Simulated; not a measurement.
# Two self-consistent states of VO, rocksalt type, part 2 of 2

Aim: solve VO, rocksalt type (a known structure type filled with other elements, at an estimated volume) from each of its saved states, at one geometry and mesh, and see which is lowest and how they differ.

DFT, PBE, plane waves, PAW. The steps go on from the part before.

## (4) Run from state B

Input file input.yaml:

```yaml
crystal:
  lattice:
    - [2.2205252, 2.2205252, 0.0]
    - [-2.2205252, 2.2205252, 0.0]
    - [0.0, 0.0, 4.4410504]
  atoms:
    - { symbol: V, position: [0.0, 0.0, 0.0], spin: 3.0 }
    - { symbol: V, position: [0.5, 0.5, 0.5], spin: 3.0 }
    - { symbol: O, position: [0.0, 0.0, 0.5] }
    - { symbol: O, position: [0.5, 0.5, 0.0] }
kpoints:
  mp_grid: { grid: [8, 8, 5], shift: [0, 0, 0] }
magnetization:
  spin_polarized: true
scf:
  occupations: { method: fermi_dirac, width: 0.0839 }
  lower_state_search: "off"
  max_iter: 200
hamiltonian:
  pseudopotentials: { kind: paw }
  xc: pbe
basis:
  ecutwfc: 420
  fft_grid_basis: typed
output:
  forces: true
  stress: true
  eigenvalues: true
  bader: true
  populations: true
  elf: true
  write_potential: true
  volumetric_format: npy
  dos:
    e_range: [-12, 8]
    de: 0.05
    projected: { site_lists: { O: [O], V: [V] } }
checkpoint:
  read: saved_state
```

Standard output:

```text
Warning: checkpoint.read: basis.xc_grid differs: saved 1, current 2 (points along each axis for each point of the dense box; where the key is left out runs that use forces, runs that use the stress, dielectric runs by a finite field, finite-displacement phonons, runs of phonons.displacement_patterns under a GGA or a meta-GGA, phonons by method: dfpt, dielectric runs by the response, runs on support functions, runs on PAW files under a meta-GGA or a hybrid on one, runs at kind: all_electron or under a hybrid on a GGA, runs under a text's formulas of a gradient, and runs on PAW files that evaluate rPW86 or Becke's exchange or LYP's correlation can take a finer level, which can go by the root key accuracy; a number is taken as typed: the saved number, typed, holds this deck to the state's level, where the deck is accepted there); the SCF iterates at this deck's level from the saved density; a trajectory continued from that state goes on on another energy surface; basis.xc_grid: 1, typed and accepted, keeps it on the saved one
Warning: RAYON_NUM_THREADS=1 ignored (pool sized by the plan → 1); use --threads N
Engine: dft, aarch64-unknown-linux-gnu
Pseudopotentials: kind: paw
Pseudopotential: V, paw, valence charge 13, recommended cutoff 420 eV (normal), V.paw
Pseudopotential: O, paw, valence charge 6, recommended cutoff 420 eV (normal), O.paw
Functional definition: PBE
  parameter kappa = 0.804
  parameter beta = 0.06672455060314922
  exchange = pbe_x(kappa = kappa, mu = beta*pi^2/3)
  correlation = pbe_c(beta = beta)
Crystal: 4 atoms, lattice volume = 43.795 Å³
Basis set: ecut = 420 eV, 855 PW (Γ), exchange–correlation on 48×48×60 points (8 copies of the dense FFT grid, shifted against one another)
Bands: 27, of which v1, the nominal top of the filled ones, is band 19 counted from 1 (18 counted from 0)
Symmetry: 32 space group operations
Space group: Fm-3m (ITA 225), of the structure as read, at distance tolerance 3.5e-5 Å
Magnetic group: BNS 225.116 (UNI 1618), of the structure as read, at distance tolerance 3.5e-5 Å
k-points: 45 of 320
Non-local potential: V, projectors of the file, l = 0: 3, l = 1: 2, l = 2: 3, l = 3: 1
Non-local potential: O, projectors of the file, l = 0: 2, l = 1: 2, l = 2: 1
PAW form: soft (Blöchl's): semilocal exchange-correlation on the pseudo side does not see the compensation charge
PAW one-centre angular grid: V, 590 points (default); XC on 64 Gauss nodes
PAW one-centre angular grid: O, 110 points (default); XC on 64 Gauss nodes
Initial density: read from a saved state, or passed on in memory by an earlier SCF of this step, an earlier step, the calling program or the single point that the run made first
Starting moments: Σ|m| = 6 μB on 2 of 4 sites; this step starts from the density that it was given
Initial wavefunctions: pseudopotential atomic-orbital guess
Functional: x = pbe(κ = 0.804, μ = 0.2195149727645171), c = pbe(β = 0.06672455060314922)
iter 1 solved again at ethr=9.12e-6 eV; its pass at ethr=3.10e-3 eV (dr2=3.46e-3 eV) is discarded
SCF iter   1: F=—  HF=-6960.154610 eV  |F-HF|=—  |Δ(HF+E_count)|=         —  Δρ=8.96e-3 (↑8.96e-3 ↓2.33e-3)  dr2=3.44e-3  dr2_m=9.83e-3  M=5.038 μB ∫|m|=5.039 μB  β_m=0.30  ethr=9.12e-6  ⟨swp⟩=1.5  Hψ=11253  notcnv=0
preconditioner: auto → Kerker (q_TF=auto, 2.665 Å⁻¹)  [metal: Δε(μ)=0.026 eV  Ē_g=9.582 eV  σ=0.084 eV  W_gap=0.08  n_scr=14 (ndim 8)  ℏωp=26.3 eV  f_vac=0.000  D(μ)=4.49/eV (n_scr^D=58)]
spin=Collinear: Kerker preconditioning applied to the charge; magnetization (m = ρ↑ − ρ↓) channel mixes plain (no charge-response kernel on spin).
SCF iter   2: F=—  HF=-6960.206868 eV  |F-HF|=—  |Δ(HF+E_count)|=   5.23e-2  Δρ=6.34e-3 (↑6.34e-3 ↓1.63e-3)  dr2=1.58e-3  dr2_m=4.92e-3  M=5.036 μB ∫|m|=5.037 μB  β_m=0.30  ethr=9.07e-6  ⟨swp⟩=1.8  Hψ=3043  notcnv=0
SCF iter   3: F=—  HF=-6960.239870 eV  |F-HF|=—  |Δ(HF+E_count)|=   3.30e-2  Δρ=3.10e-3 (↑3.10e-3 ↓1.80e-3)  dr2=1.50e-4  dr2_m=2.34e-3  M=5.034 μB ∫|m|=5.035 μB  β_m=0.30  ethr=4.17e-6  ⟨swp⟩=2.2  Hψ=3588  notcnv=0
SCF iter   4: F=—  HF=-6960.250688 eV  |F-HF|=—  |Δ(HF+E_count)|=   1.08e-2  Δρ=1.82e-3 (↑1.82e-3 ↓1.64e-3)  dr2=3.30e-5  dr2_m=1.18e-3  M=5.031 μB ∫|m|=5.032 μB  β_m=0.30  ethr=3.94e-7  ⟨swp⟩=2.2  Hψ=3912  notcnv=0
SCF iter   5: F=—  HF=-6960.255888 eV  |F-HF|=—  |Δ(HF+E_count)|=   5.20e-3  Δρ=1.25e-3 (↑1.25e-3 ↓1.24e-3)  dr2=1.48e-5  dr2_m=6.10e-4  M=5.029 μB ∫|m|=5.030 μB  β_m=0.30  ethr=8.67e-8  ⟨swp⟩=2.0  Hψ=4223  notcnv=0
SCF iter   6: F=—  HF=-6960.258542 eV  |F-HF|=—  |Δ(HF+E_count)|=   2.65e-3  Δρ=9.17e-4 (↑8.51e-4 ↓9.17e-4)  dr2=1.49e-6  dr2_m=3.13e-4  M=5.028 μB ∫|m|=5.029 μB  β_m=0.30  ethr=3.90e-8  ⟨swp⟩=2.0  Hψ=4271  notcnv=0
SCF iter   7: F=—  HF=-6960.259871 eV  |F-HF|=—  |Δ(HF+E_count)|=   1.33e-3  Δρ=6.69e-4 (↑6.69e-4 ↓6.63e-4)  dr2=1.86e-6  dr2_m=1.76e-4  M=5.026 μB ∫|m|=5.027 μB  β_m=0.30  ethr=3.91e-9  ⟨swp⟩=2.0  Hψ=4287  notcnv=0
SCF iter   8: F=—  HF=-6960.260551 eV  |F-HF|=—  |Δ(HF+E_count)|=   6.80e-4  Δρ=5.23e-4 (↑5.23e-4 ↓4.78e-4)  dr2=9.99e-7  dr2_m=1.00e-4  M=5.025 μB ∫|m|=5.026 μB  β_m=0.30  ethr=3.91e-9  ⟨swp⟩=2.0  Hψ=4287  notcnv=0
SCF iter   9: F=—  HF=-6960.260892 eV  |F-HF|=—  |Δ(HF+E_count)|=   3.41e-4  Δρ=4.15e-4 (↑4.15e-4 ↓3.58e-4)  dr2=1.13e-6  dr2_m=5.95e-5  M=5.024 μB ∫|m|=5.025 μB  β_m=0.30  ethr=2.63e-9  ⟨swp⟩=2.0  Hψ=4287  notcnv=0
SCF iter  10: F=—  HF=-6960.262820 eV  |F-HF|=—  |Δ(HF+E_count)|=   1.93e-3  Δρ=2.91e-4 (↑2.91e-4 ↓2.90e-4)  dr2=6.24e-7  dr2_m=3.34e-5  M=5.023 μB ∫|m|=5.024 μB  β_m=0.30  ethr=2.63e-9  ⟨swp⟩=2.6  Hψ=4479  notcnv=0
SCF iter  11: F=—  HF=-6960.262912 eV  |F-HF|=—  |Δ(HF+E_count)|=   9.16e-5  Δρ=2.65e-4 (↑2.65e-4 ↓2.15e-4)  dr2=7.03e-7  dr2_m=2.25e-5  M=5.023 μB ∫|m|=5.024 μB  β_m=0.30  ethr=1.64e-9  ⟨swp⟩=2.0  Hψ=4241  notcnv=0
Mixer restart at iter 11: flushing history
spin-set hold released at iteration 11 (site moments contracting): the magnetisation degrees of freedom join the quasi-Newton model from the next iteration; the mixer history was flushed
SCF iter  12: F=—  HF=-6960.262961 eV  |F-HF|=—  |Δ(HF+E_count)|=   4.88e-5  Δρ=2.28e-4 (↑2.28e-4 ↓1.66e-4)  dr2=7.73e-7  dr2_m=1.51e-5  M=5.022 μB ∫|m|=5.023 μB  β_m=0.46  ethr=1.64e-9  ⟨swp⟩=2.0  Hψ=4217  notcnv=0
SCF iter  13: F=—  HF=-6960.263019 eV  |F-HF|=—  |Δ(HF+E_count)|=   5.83e-5  Δρ=9.13e-5 (↑9.13e-5 ↓4.61e-5)  dr2=3.92e-7  dr2_m=1.80e-6  M=5.020 μB ∫|m|=5.021 μB  β_m=0.72  ethr=1.64e-9  ⟨swp⟩=2.2  Hψ=4309  notcnv=0
SCF iter  14: F=-6960.263021 eV  HF=-6960.263021 eV  |F-HF|=3.55e-8  |Δ(HF+E_count)|=   1.65e-6  Δρ=9.16e-6 (↑9.16e-6 ↓8.94e-6)  dr2=4.31e-8  dr2_m=1.67e-8  M=5.019 μB ∫|m|=5.020 μB  ethr=2.63e-10  ⟨swp⟩=5.2  Hψ=12996  notcnv=0
SCF 1 converged in 14 iterations: F = -6960.263021 eV  dr2 = 4.31e-8
SCF converged after 14 iterations
Magnetization: 5.0189 μB (21.5095 up, 16.4905 down)
Absolute magnetization: 5.0195 μB (∫|ρ↑−ρ↓|, with the PAW one-centre terms)
Spin contamination: 0.0112 ħ² per cell (⟨S²⟩ above its minimum at these occupations)
Per-site moments (μB) at R_I (Å): [(1.957237558917237, 0.915966645), (1.957237558917237, 0.915966645), (0.0699861359533444, 0.915966645), (0.06998613595334435, 0.915966645)]
Free energy (F): -6960.263021 eV
Harris-Foulkes:  -6960.263021 eV  (|F-HF|=3.55e-8)
Internal energy: -6960.160725 eV  (E = F + TS)
E sigma→0 (E₀):  -6960.211873 eV
Entropy (-TS):   -0.102296 eV (-25.574 meV/atom)
Fermi energy:    14.572192 eV
--- Per-component energies (eV) ---
  E_band       = -328.671426
  E_kinetic    = 1016.551038
  E_local      = -2511.958289  (includes V_loc(G=0)·N_el)
  E_nonlocal   = 16.905472
  E_hartree    = 1070.133097
  E_xc         = -404.293990
  E_vxc        = -513.430726  (∫ρ·V_xc dr)
  E_paw        = -2548.783876  (= ΣΔE_a)
  E_vpaw       = -477.013785  (= ΣTr[D̂ρ^β])
  E_aug_tail   = 0.005467  (compensation charges beyond the density's cutoff)
  E_ewald      = -3598.719644
  E_smearing   = -0.102296  (= −TS)
  E_closure    = -0.000000  (closes the sum)
  Σ components = -6960.263021   (vs F -6960.263021, Δ=0.00e0)
--- Forces (eV/Å), atoms counted from 1 ---
  atom   1  V     -0.00000000    -0.00000000     0.00000000
  atom   2  V     -0.00000000    -0.00000000     0.00000000
  atom   3  O     -0.00000000     0.00000000    -0.00000000
  atom   4  O     -0.00000000     0.00000000     0.00000000
  max |Σ_I F_I| component: 5.72e-30 eV/Å
--- Stress (GPa, compression-positive) ---
      -13.486165       0.000000       0.000000
        0.000000     -13.486165       0.000000
        0.000000       0.000000     -12.813218
  P = ⅓ Tr σ = -13.2618 GPa (-132.618 kbar)
--- Band table (eV; the first three rows and the last of 90) ---
  k-point 0 ↑: bands = ["-50.9754", "-50.9394", "-24.9536", "-24.8428", "-24.8428", "-24.7672", "-24.7672", "-24.7618", "-6.5822", "-5.8148", "7.0727", "8.9756", "8.9756", "9.8331", "9.8331", "9.8357", "11.0734", "12.7562", "12.7682", "12.7682", "14.2357", "14.2398", "14.2413", "14.7113", "14.7113", "14.9781", "15.1957"]
  k-point 1 ↑: bands = ["-50.9719", "-50.9428", "-24.9377", "-24.8356", "-24.8356", "-24.7827", "-24.7744", "-24.7744", "-6.4683", "-5.8402", "6.9598", "8.9140", "8.9866", "8.9866", "9.6294", "9.6294", "11.2131", "12.5698", "13.1281", "13.1281", "14.3080", "14.3731", "14.6614", "14.6614", "14.9038", "15.2454", "15.4600"]
  k-point 2 ↑: bands = ["-50.9629", "-50.9518", "-24.8938", "-24.8347", "-24.8166", "-24.8166", "-24.7933", "-24.7933", "-6.2040", "-5.9594", "6.9820", "7.6364", "9.0660", "9.0660", "9.2877", "9.2877", "11.5967", "12.1121", "13.8381", "13.8381", "14.4079", "14.4079", "14.4861", "14.7135", "14.7260", "15.1099", "17.5377"]
  k-point 44 ↓: bands = ["-48.7215", "-48.7215", "-22.7337", "-22.7337", "-22.6952", "-22.6952", "-22.6614", "-22.6614", "-5.5681", "-5.5681", "7.7618", "7.7618", "8.2333", "8.2333", "8.2387", "8.2387", "14.9766", "14.9766", "16.2601", "16.2601", "16.3836", "16.3836", "17.2957", "17.2957", "17.4458", "17.4458", "23.6955"]
--- Löwdin populations: 4 sites ---
  site symbol       q [e]    m [muB]
     0      V     12.0707     2.4492
     1      V     12.0707     2.4492
     2      O      6.8415     0.0521
     3      O      6.8415     0.0521
  spilling = 0.004622 (of n_electrons = 38.000000)
--- Bader charges: 4 sites ---
  site symbol  charge [e]  shift [e]    m [muB]
     0      V      1.4120     0.0025     2.2995
     1      V      1.4120     0.0025     2.2995
     2      O     -1.4120     0.0025     0.2101
     3      O     -1.4120     0.0025     0.2101
  estimated error of the sums over rays = 3.3e-4 e
```

It took 24 s on 1 thread of an Arm CPU, shared host; peak memory 0.36 GiB.

## (5) State B: levels and charges

Counts of states in windows (eV from the Fermi level; tetrahedra), total and projected:

```tsv
from	to	total	up	down	O p	V d
-8.0	-7.0	3.10	1.48	1.62	2.37	0.35
-7.0	-6.0	5.12	2.97	2.15	4.09	0.88
-6.0	-5.0	3.26	1.14	2.12	2.80	0.40
-5.0	-4.0	0.10	0.02	0.08	0.10	0.00
-4.0	-3.0	0.03	0.03	0.00	0.00	0.03
-3.0	-2.0	0.47	0.47	0.00	0.04	0.42
-2.0	-1.0	1.45	1.43	0.02	0.12	1.31
-1.0	0.0	4.04	3.64	0.40	0.26	3.73
```

The bands computed are complete only to about 0.6 eV above the Fermi level.

Gathered by element (positive charge: electrons given up): Löwdin charges also hold the electrons that the projection spills.

```tsv
element	atoms	Bader charge (e)	Bader volume (Å³)	Löwdin charge (e)	Bader moment, size (μB)
V	2	+1.41	10.2	+0.93	2.30
O	2	-1.41	11.7	-0.84	0.21
```

Löwdin charges rest on a small set of atomic orbitals that misses 0.5 % of the electrons, so they need not add up to the cell's charge and can differ from Bader's even in sign.

The main site moments: V1 up, V2 up.

## (6) Results

What follows sums up all 2 parts.

```tsv
state	free energy (meV/atom)	largest site moment (μB)	size of the net moment (μB/cell)	gap (eV)	pressure (GPa)	largest force (eV/Å)	SCF cycles
A	0.0	2.04	0.00	metal	-14.9	0.00	15
B	150.5	1.96	5.02	metal	-13.3	0.00	14
```

What this shows: State A wins by 150.5 meV per atom over B. At the same volume their pressures differ by 1.6 GPa. Every run converged, so convergence alone does not show that a state is the lowest.

Limits of this run: a 3d oxide or halide that comes out metallic without a U or exact exchange, which may be an insulator in nature.
